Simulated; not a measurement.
Method: DFT PBE, scalar-relativistic, plane waves, PAW. Settings: cutoff 420 eV, Γ-centred meshes spaced at most about 0.3 Å⁻¹, and about 0.25 Å⁻¹ or finer for metals (2π included), Gaussian smearing. No spin polarisation.

These are static total energies at zero pressure.

Two relaxed structures of Ge3Te2O:

A.

```cif
data_structure
_symmetry_space_group_name_H-M 'P4/nmm:1'
_symmetry_Int_Tables_number 129
_cell_length_a 4.1421
_cell_length_b 4.1421
_cell_length_c 18.5881
_cell_angle_alpha 90.000
_cell_angle_beta 90.000
_cell_angle_gamma 90.000
_cell_volume 318.92
loop_
_atom_site_label
_atom_site_type_symbol
_atom_site_symmetry_multiplicity
_atom_site_Wyckoff_symbol
_atom_site_fract_x
_atom_site_fract_y
_atom_site_fract_z
_atom_site_occupancy
Ge1 Ge 2 c 0.00000 0.50000 0.60020 1
Ge2 Ge 2 c 0.00000 0.50000 0.26991 1
Ge3 Ge 2 c 0.00000 0.50000 0.95699 1
Te1 Te 2 c 0.00000 0.50000 0.41835 1
Te2 Te 2 c 0.00000 0.50000 0.75092 1
O1 O 2 a 0.50000 0.50000 0.00000 1
```

B.

```cif
data_structure
_symmetry_space_group_name_H-M 'Cmmm'
_symmetry_Int_Tables_number 65
_cell_length_a 8.0596
_cell_length_b 9.1868
_cell_length_c 4.2926
_cell_angle_alpha 90.000
_cell_angle_beta 90.000
_cell_angle_gamma 90.000
_cell_volume 317.83
loop_
_atom_site_label
_atom_site_type_symbol
_atom_site_symmetry_multiplicity
_atom_site_Wyckoff_symbol
_atom_site_fract_x
_atom_site_fract_y
_atom_site_fract_z
_atom_site_occupancy
Ge1 Ge 4 i 0.50000 0.19499 0.00000 1
Ge2 Ge 2 d 0.00000 0.00000 0.50000 1
Te1 Te 4 f 0.25000 0.25000 0.50000 1
O1 O 2 b 0.50000 0.00000 0.00000 1
```

Question: Which is lower in energy, and by how much?

Answer: A is lower, by 99 meV/atom. A has space group P4/nmm (No. 129), 26.6 Å³/atom and a gap of 0.49 eV on its mesh; B has space group Cmmm (No. 65), 26.5 Å³/atom and no gap. Counting Ge or Te atoms around O (for each partner element, those within 1.25 times its shortest distance or 1.15 times the sum of covalent radii, where it is the nearest in units of that sum or under 1.3; the shortest distance is added where it exceeds 1.18 times the sum of covalent radii), A has O 4 from 2.2 Å and B has O 2. In A, around Ge on its first site lie 5 Te at 2.80–2.95 Å and 1 Te at 3.38 Å; around Te on its first site lie 1 Ge at 2.76 Å, 4 Ge at 2.95 Å and 1 Ge at 3.38 Å; O has 4 Ge at 2.22 Å and 4 O at 2.93 Å; 3 more sites not described. In B, around Ge on a site of symmetry m2m lie 1 O at 1.79 Å, 4 Te at 2.99 Å and 3 Ge at 3.53–3.58 Å; Te has 6 Ge at 2.99–3.06 Å; O is surrounded by 2 Ge at 1.79 Å; 1 more site not described. Both come from invented guesses.

Weakly bound directions are ill-defined at this level, which has no dispersion term (P4/nmm), and this can change margins and order among such cells. These runs have no spin–orbit coupling, which can matter for Te. Kohn–Sham gaps at this level usually fall short of measured ones. The missing spin–orbit coupling can work the other way here. The zero gap of Cmmm may come from the functional, which often closes small gaps. Cells relaxed within their symmetry can be saddle points.
